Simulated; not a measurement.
Start of a relaxation of PSBr₂:

```
CELL_PARAMETERS angstrom
6.16449 0.00000 0.00000
0.00000 6.16449 0.00000
0.00000 0.00000 7.15737
ATOMIC_POSITIONS crystal
P 0.00000 0.00000 0.50000
P 0.00000 0.00000 0.00000
S 0.50000 0.50000 0.24321
S 0.50000 0.50000 0.75679
Br 0.73090 0.00000 0.00000
Br 0.26910 0.00000 0.00000
Br 0.00000 0.26910 0.00000
Br 0.00000 0.73090 0.00000
```

Level of theory: DFT PBE+D3(BJ), scalar-relativistic, plane waves, PAW. Cutoff 420 eV, Gaussian smearing, Γ-centred meshes. Cell and atoms relax first on a coarse mesh and then on a finer one. In between, the cell is made exact in the group found at 0.06 Å. In metals the finer mesh still leaves noise of several meV/atom or more. The steps can't lower the symmetry of their start. No spin polarisation.

A guess keeps its type if space group and coordination stay and the shape of the cell changes little (axis ratios within about 15 %, angles within 6°); the volume may change.

Q: Does it keep its structure type, or change into something else?

A: It doesn't keep its type. The symmetry stays P4/mmm (No. 123). The volume per atom shrinks by 2.0 %, from 34.0 to 33.3 Å³. The shortest distance goes from 1.66 Å (P–Br) to 1.91 Å (S–S). The ratio c/a of the conventional cell changes by a factor of 0.49. Counting neighbours within 15 % of an atom's shortest distance, the start has Br 1, P 4/10, S 10 and the end Br 2, P 2/6, S 1. In detail, at the end P on its first site is surrounded by 2 P at 2.21 Å; S is surrounded by 1 S at 1.91 Å; Br has 1 P at 2.47 Å and 1 Br at 2.82 Å; 1 more site not described.

```cif
data_structure
_symmetry_space_group_name_H-M 'P 1'
_symmetry_Int_Tables_number 1
_cell_length_a 7.7656
_cell_length_b 7.7656
_cell_length_c 4.4204
_cell_angle_alpha 90.000
_cell_angle_beta 90.000
_cell_angle_gamma 90.000
_cell_volume 266.57
loop_
_atom_site_label
_atom_site_type_symbol
_atom_site_fract_x
_atom_site_fract_y
_atom_site_fract_z
_atom_site_occupancy
P1 P 0.00000 0.00000 0.50000 1
P2 P 0.00000 0.00000 0.00000 1
S1 S 0.50000 0.50000 0.21549 1
S2 S 0.50000 0.50000 0.78451 1
Br1 Br 0.68187 0.00000 0.00000 1
Br2 Br 0.31813 0.00000 0.00000 1
Br3 Br 0.00000 0.31813 0.00000 1
Br4 Br 0.00000 0.68187 0.00000 1
```

The last run used a 6×6×8 mesh (in the run's order of axes) for its 8-atom cell and Gaussian smearing of 0.10 eV. The cell is a metal run without spin; a magnetic state may lie lower. A structure relaxed within its symmetry needn't be a true minimum. Another cell of PSBr2 relaxed alike, in P4/nmm, lies 262 meV/atom lower, so this cell isn't the stable form at this level.

In counts of neighbours, a slash parts the counts of unlike sites.

Wall time of the runs with 8 atoms in the input, where recorded: PBE+D3(BJ) single point, 16 s; PBE+D3(BJ) cell relaxation (3 runs), 2.8 to 3.9 min each. They ran on one thread of Intel Xeon at 2.7 GHz. Launch command: `dft run input.yaml --threads 1 --pin off --max-ram 2560MiB --backend cpu --events-out ev --progress --plain --runs-dir out`. The times give a sense of scale, and aren't a controlled comparison. The hosts were shared with other jobs. The program was a development build.
